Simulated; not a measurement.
Polymorphs of LaZr₄O₃

The calculation used DFT PBE, scalar-relativistic, plane waves, PAW. Settings: cutoff 420 eV, Γ-centred meshes spaced at most about 0.3 Å⁻¹, and about 0.25 Å⁻¹ or finer for metals (2π included), Gaussian smearing. No spin polarisation.

Energies over the elements count from the elements' standard structures at the same level (O₂ as a molecule), with no fitted energy shifts.

Temperature and zero-point effects are left out. Only the structures computed here compete, so a lower one can exist. In P-3m1 at 16.3 Å³/atom, I4/mmm, P-3m1 at 16.1 Å³/atom an odd number of electrons in the primitive cell allows no gap without spin; a larger cell or a magnetic state could open one. A magnetic state wasn't ruled out in cells without spin, among them P-3m1 at 16.3 Å³/atom, I4/mmm, P-3m1 at 16.1 Å³/atom.

Invented guesses were relaxed alike, and ends that match in structure were merged. ΔE counts from the first row. Coordination counts O atoms around La and Zr (those within 1.25 times the shortest such distance or 1.15 times the sum of covalent radii; a plus sign parts nearer from farther groups; the shortest distance is added where it is long for a bond; a slash parts the counts of unlike sites). The ends were matched against large subsets of the Crystallography Open Database and the Materials Project, so a missing match doesn't prove that a structure is unreported.

```json
{"#": "1", "reached from": "a cell proposed by chemical analogy", "type and space group": "P-3m1 (No. 164)", "atoms": "8", "Å³/atom": "16.3", "coordination": "La 6, Zr 3", "ΔE (meV/atom)": "0", "gap on mesh (eV)": "0.00", "in databases": "no match"}
{"#": "2", "reached from": "a cell proposed by chemical analogy", "type and space group": "I4/mmm (No. 139)", "atoms": "8", "Å³/atom": "16.4", "coordination": "La 6, Zr 1/5", "ΔE (meV/atom)": "121", "gap on mesh (eV)": "0.00", "in databases": "no match"}
{"#": "3", "reached from": "a cell proposed by chemical analogy", "type and space group": "P-3m1 (No. 164)", "atoms": "8", "Å³/atom": "16.1", "coordination": "La 2+12 from 4.5 Å, Zr 3/6", "ΔE (meV/atom)": "255", "gap on mesh (eV)": "0.00", "in databases": "no match"}
```

The lowest: Space group P-3m1 (No. 164), trigonal, a = 3.327 Å, c = 13.635 Å. La has 6 O at 2.54 Å, 6 La at 3.33 Å and 6 Zr at 3.51 Å; Zr on its first site is surrounded by 3 O at 2.32 Å and 12 Zr at 3.21–3.33 Å; around Zr on its second site lie 3 O at 2.31 Å, 9 Zr at 3.21–3.33 Å and 3 La at 3.51 Å; O on a site of symmetry -3m is surrounded by 6 Zr at 2.32 Å; around O on a site of symmetry 3m lie 3 Zr at 2.31 Å and 3 La at 2.54 Å. Its energy over the elements is −1.94 eV/atom. Whether it is stable depends on the other phases of the system, which aren't compared here. An observed structure of this formula, if there is one, may be missing.

```yaml
crystal:
  lattice:
    - [3.32667, 0.00000, 0.00000]
    - [-1.66334, 2.88098, 0.00000]
    - [0.00000, 0.00000, 13.63516]
  atoms:
    - { symbol: La, position: [0.00000, 0.00000, 0.00000] }
    - { symbol: Zr, position: [0.33333, 0.66667, 0.59570] }
    - { symbol: Zr, position: [0.66667, 0.33333, 0.40430] }
    - { symbol: Zr, position: [0.33333, 0.66667, 0.21542] }
    - { symbol: Zr, position: [0.66667, 0.33333, 0.78458] }
    - { symbol: O, position: [0.00000, 0.00000, 0.50000] }
    - { symbol: O, position: [0.33333, 0.66667, 0.87840] }
    - { symbol: O, position: [0.66667, 0.33333, 0.12160] }
```

The second: Space group I4/mmm (No. 139), tetragonal, a = 3.388 Å, c = 22.918 Å. Around La lie 6 O at 2.40–2.49 Å, 4 La at 3.39 Å and 8 Zr at 3.52 Å; Zr on its first site is surrounded by 4 O at 2.40 Å, 1 O at 2.58 Å, 8 Zr at 3.22–3.39 Å and 4 La at 3.52 Å; Zr on its second site has 1 O at 2.24 Å and 8 Zr at 3.11–3.22 Å; around O on a site of symmetry 4/mmm lie 4 La at 2.40 Å and 2 Zr at 2.58 Å; 1 more site not described. Counting O atoms around La and Zr, the first has La 6, Zr 3 and the second has La 6, Zr 1/5. Cells relaxed within their symmetry can be saddle points. Some candidate types were left out of the draw beforehand, so a known form may be missing.
